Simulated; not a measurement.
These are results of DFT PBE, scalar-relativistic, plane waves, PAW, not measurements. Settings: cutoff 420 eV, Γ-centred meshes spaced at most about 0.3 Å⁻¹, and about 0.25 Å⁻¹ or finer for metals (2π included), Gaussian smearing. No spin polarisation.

Formation energies are uncorrected and refer to the elements' standard structures at the same level (O₂ as a molecule).

All energies are static (0 K, no zero-point motion). Larger cells and other orderings weren't all tried, so the list isn't exhaustive. These runs have no spin–orbit coupling, which can matter for Ta.

A search for Ta4O gave 12 distinct relaxed structures, 1 of them from databases. Coordination counts Ta atoms around O (those within 1.25 times the shortest such distance or 1.15 times the sum of covalent radii). Cells relaxed within their symmetry can be saddle points.

Question: What is the best candidate for Ta4O?

Answer: The one with space group C2/m (No. 12), reached from: a relaxed cell, shaken at random and relaxed again. It has a = 5.911 Å, b = 9.353 Å, c = 2.914 Å, β = 102.5°, 15.7 Å³/atom, no gap on the mesh. Around Ta on a site of symmetry 2 lie 1 O at 2.30 Å, 6 Ta at 2.84–2.96 Å, 4 Ta at 3.14–3.20 Å, 2 Ta at 3.38 Å and 2 Ta at 3.67 Å; Ta on a site of symmetry m has 2 O at 2.13–2.22 Å, 5 Ta at 2.78–2.91 Å and 8 Ta at 3.09–3.38 Å; O has 6 Ta at 2.13–2.30 Å. Its energy over the elements is −0.70 eV/atom. A negative formation energy is needed for stability but isn't enough: competing phases decide. It is an invented cell; the lowest one relaxed from a database has space group P4/mmm (No. 123) and lies 124 meV/atom higher.

```xyz
5
Lattice="2.9555 -4.6764 0.0000 2.9555 4.6764 0.0000 -0.6307 0.0000 2.8447" Properties=species:S:1:pos:R:3 pbc="T T T"
Ta    2.9555    2.2976    0.0000
Ta    4.2333    0.0000    1.7087
Ta    2.9555   -2.2976    0.0000
Ta    1.0470    0.0000    1.1360
O     2.9555    0.0000    0.0000
```

Question: How much higher is the P6/mmm structure with 21.2 Å³/atom and coordination O 2 (reached from: random cell)?

Answer: 1.59 eV/atom. It has no gap on its mesh.

Question: How much higher is the P-43m structure with 17.0 Å³/atom and coordination O 4 (reached from: SnI4 type (P-43m))?

Answer: 202 meV/atom. It has no gap on its mesh.

Some types were kept out of the candidates beforehand, so the set may lack a known form.
